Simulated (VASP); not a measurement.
Wanted: the native input for a VASP 6.6.1 run.

- Task: single point
- Functional: PBEsol
- Potentials or basis: VASP PAW PBE potentials, release 64 (Mg)
- Cutoff: 520 eV
- k mesh: 9 × 9 × 9
- Occupations: fermi-dirac, width 0.08 eV
- Spin: no spin polarisation
- Dipole correction: no
- Further INCAR settings: ALGO = Fast; EDIFF = 1e-07; NBANDS = 9

The structure of Mg lies in POSCAR:

```
Mg
1.0
    0.0000000000      3.4275338026      3.4275338026
    3.4275338026      0.0000000000      3.4275338026
    3.4275338026      3.4275338026      0.0000000000
Mg
2
Direct
    0.0000000000      0.0000000000      0.0000000000
    0.2500000000      0.2500000000      0.2500000000
```

This isn't the form of Mg at room conditions, which is hcp.

One way to write it, as run:

INCAR

```
PREC = Accurate
ENCUT = 520
EDIFF = 1E-7
ISMEAR = -1
SIGMA = 0.08
LREAL = F
LASPH = T
NELM = 100
ALGO = Fast
ISIF = 2
LWAVE = F
LCHARG = F
GGA = PS
NBANDS = 9
```

KPOINTS

```
regular mesh
0
Gamma
  9 9 9
```

Potentials or basis: VASP PAW PBE potentials, release 64 (Mg).

The run is started by

```bash
$ cat potpaw_PBE.64/Mg/POTCAR > POTCAR
$ mpirun -np 1 vasp_std > vasp.out
```

Results of the run:

* Pressure: -0.4 GPa
* Band gap on the k mesh: none (metal or under the smearing width)

Caveat: the PAW data sets were made with another functional, which shifts forces and pressure a little.

Run time: 16 s on 1 thread of Intel(R) Xeon(R) Platinum 8488C (Sapphire Rapids), with other jobs on the host, peak memory 0.2 GiB.
